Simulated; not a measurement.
Al3GaN4, ordered on the wurtzite lattice (P3m1) with 8 atoms a cell, relaxed with r2SCAN. Al is surrounded by 4 N at 1.89–1.90 Å; Al is surrounded by 4 N at 1.90 Å; Ga is surrounded by 4 N at 1.92–1.97 Å; N is surrounded by 4 Al at 1.90 Å; N is surrounded by 1 Al at 1.90 Å and 3 Ga at 1.92 Å; N is surrounded by 3 Al at 1.89 Å and 1 Ga at 1.97 Å.

Space group P3m1 (No. 156). a = 3.125 Å, b = 3.125 Å, c = 10.073 Å, α = 90.00°, β = 90.00°, γ = 120.00°
```
atom  site  symmetry       x       y       z
  Al    1b       3m.  0.3333  0.6667  0.0019
  Al    1b       3m.  0.3333  0.6667  0.4951
  Al    1c       3m.  0.6667  0.3333  0.2487
  Ga    1c       3m.  0.6667  0.3333  0.7494
   N    1b       3m.  0.3333  0.6667  0.1902
   N    1b       3m.  0.3333  0.6667  0.6833
   N    1c       3m.  0.6667  0.3333  0.4369
   N    1c       3m.  0.6667  0.3333  0.9445
```

The questions ask for values computed with an electronic-structure code on this geometry. The calculation is non-magnetic, and the structure need not be a phase that has been made.

Given (12×12×4 mesh): The r2SCAN gap is direct at Γ: 3.91 eV.

Q: How does the gap change from r2SCAN to PBE+SOC (12×12×4)?

A: PBE+SOC gives a direct gap of 3.36 eV at Γ. Spin-orbit coupling itself accounts for -0.006 eV. The gap differs by -0.55 eV from r2SCAN's.

Q: How does the gap change from r2SCAN to HSE06 (6×6×2)?

A: HSE06 gives a direct gap of 4.70 eV at Γ. The gap differs by +0.79 eV from r2SCAN's.

Q: Order these levels by the gap that they give, smallest first.
A. r2SCAN
B. PBE0
C. PBE
D. HSE06

A: C (3.37 eV), A (3.91 eV), D (4.70 eV), B (5.42 eV).

Q: Roughly how does the cost of the PBE+SOC run (12×12×4) compare with r2SCAN's (12×12×4)?

A: About 3 times as much (2.2 core-minutes against 40 core-seconds, on 4 threads of Arm Neoverse V1, with other jobs on the host).

Only the levels marked +SOC include spin-orbit coupling.

The meshes of the hybrids are coarse, so their gaps aren't converged to the digits shown.
